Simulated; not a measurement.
**NaI: the band gap up the ladder of functionals**

One table from this session's results is given with a row withheld; the runs are named, their logs left out.

Code: an electronic-structure code. PAW datasets, plane waves. The calculation is spin-unpolarised, and the structure need not be a phase that has been made.

## The system as given

The cell was relaxed beforehand with r2SCAN.

In-plane lattice: a = 5.196 Å, b = 5.196 Å, γ = 120.0°; thickness between the outer nuclei 0.01 Å. Na has 3 I at 3.00 Å; I has 3 Na at 3.00 Å.

The structure in full:

```xyz
2
Lattice="5.1956 0.0000 0.0000 -2.5978 4.4995 0.0000 0.0000 0.0000 24.6000" Properties=species:S:1:pos:R:3 pbc="T T F"
Na    0.0000    2.9997    8.1957
I     2.5978    1.4998    8.2043
```
Two periodic directions, a and b.

The first run:

input.yaml

```yaml
crystal:
  lattice:
    - [5.1955879575, 0.0, 0.0]
    - [-2.5977939788, 4.4995111588, 0.0]
    - [0.0, 0.0, 24.6]
  atoms:
    - { symbol: Na, position: [0.3333333333, 0.6666666667, 0.333157724] }
    - { symbol: I, position: [0.6666666667, 0.3333333333, 0.3335089427] }
  periodic: [true, true, false]
kpoints:
  mp_grid: { grid: [6, 6, 1] }
  band_path:
    path:
      - [0, 0, 0]
      - [0.5, 0, 0]
      - [0.3333333333333, 0.3333333333333, 0]
      - [0, 0, 0]
    npoints: 10
hamiltonian:
  xc: pbe
scf:
  occupations: { method: fermi_dirac, width: 0.02 }
  n_extra_bands: 4
output:
  forces: true
  stress: true
  eigenvalues: true
```

Run with:

```console
> dft run input.yaml --threads 2 --pin off --max-ram 20275MiB --backend cpu --events-out ev --progress --plain --runs-dir out
```

Steps of the session up to this table: Band structure with PBE; r2SCAN at the same geometry; HSE06 at the same geometry; Single point with PBE+SOC; Single point with PBE0; Single point with LDA; HSE06+SOC; Single point with r2SCANh; LC-ωPBE.

One table of the session follows, with a row left open; its other results are not shown here.

```
    level  gap (eV)
      PBE      4.08
   r2SCAN         ?
    HSE06      5.08
  PBE+SOC      3.93
     PBE0      5.79
      LDA      3.92
HSE06+SOC      4.91
  r2SCANh      5.41
  LC-ωPBE      9.80
```

Estimate the missing values for r2SCAN.

**Answer.** gap (eV): 4.86. In the column «gap (eV)» it lies between PBE (4.08) and HSE06+SOC (4.91).

Meshes: PBE 6×6×1, r2SCAN 6×6×1, HSE06 6×6×1, PBE+SOC 6×6×1, PBE0 6×6×1, LDA 6×6×1, HSE06+SOC 6×6×1, r2SCANh 6×6×1, LC-ωPBE 6×6×1.

Against HSE06, PBE is short by 1.00 eV, at 80 % of it, and r2SCAN 96 %. PBE0 lies 0.72 eV above HSE06, which differs from it by screening the long-range exchange.

Limits of these values: Warnings in the runs' records: stress exchange threshold loose, stress scf threshold loose, xc potential rough in thin density.

Cost: 9 timed runs behind this (inputs of 2 atoms) took 3.8 to 40 s of wall time each (median 27 s), on 2 threads of AMD EPYC 7R13 (Zen 3), plus one NVIDIA H100 GPU for 6 of the runs. Of these: LDA single point, 3.8 s on 2 threads; PBE band structure, 6.5 s on 2 threads; r2SCAN single point, 11 s on 2 threads; PBE0 single point, 28 s on one NVIDIA H100 GPU, with 2 threads; LC-wPBE single point, 30 s on one NVIDIA H100 GPU, with 2 threads; r2SCANh single point, 40 s on one NVIDIA H100 GPU, with 2 threads. The times give a sense of scale, and aren't a controlled comparison. The hosts were shared with other jobs. The program was a development build.
